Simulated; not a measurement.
# Calculated electrostatic potentials at the Be nuclei for LiBeH3

Cell: a computed structure from the Materials Project (it need not be an observed phase), its atoms then relaxed with PBE in this cell.

```
Li Be H
1.0
     4.69953    0.00000    0.00000
    -1.79121    5.91251    0.00000
    -1.15602   -1.13653    6.30694
Li Be H
4 4 12
Direct
  0.77071 0.33461 0.18547
  0.57801 0.31752 0.66329
  0.42199 0.68248 0.33671
  0.22929 0.66539 0.81453
  0.08544 0.20789 0.87090
  0.23739 0.19320 0.25875
  0.91456 0.79211 0.12910
  0.76261 0.80680 0.74125
  0.83680 0.61019 0.66497
  0.73741 0.62796 0.23011
  0.17833 0.74002 0.09463
  0.47945 0.80812 0.62175
  0.69311 0.80364 0.94777
  0.16320 0.38981 0.33503
  0.52055 0.19188 0.37825
  0.02609 0.99238 0.72974
  0.26259 0.37204 0.76989
  0.97391 0.00762 0.27026
  0.30689 0.19636 0.05223
  0.82167 0.25998 0.90537
```

Atom numbers follow the list; atoms alike are taken as one site, whose name carries the number of the first.

All values are calculated (DFT, r2SCAN, plane waves and PAW, scalar-relativistic, 500 eV cutoff, Γ-centred 6×5×5 k-points, Fermi–Dirac smearing 0.02 eV), not measured.

The potential at a nucleus is that of all electrons and the other nuclei. A higher potential binds the core electrons more strongly, so differences between sites of one element are the initial-state part of core-level shifts.

Problem. Rank the Be sites by the potential at the nucleus, lowest first, and give each against the lowest.
A. atom 5: 4 H at 1.42–1.45 Å
B. atom 6: 4 H at 1.42–1.44 Å

Solution. B (0.00 V), A (0.21 V).

Timing: the run behind this (20 atoms in its input) needed 73 s of wall time on one thread of Arm Neoverse V1. The command was `dft run input.yaml --threads 1 --pin off --max-ram 2560MiB --backend cpu --events-out ev --progress --plain --runs-dir out`. The host was shared with other jobs. The program was a development build.
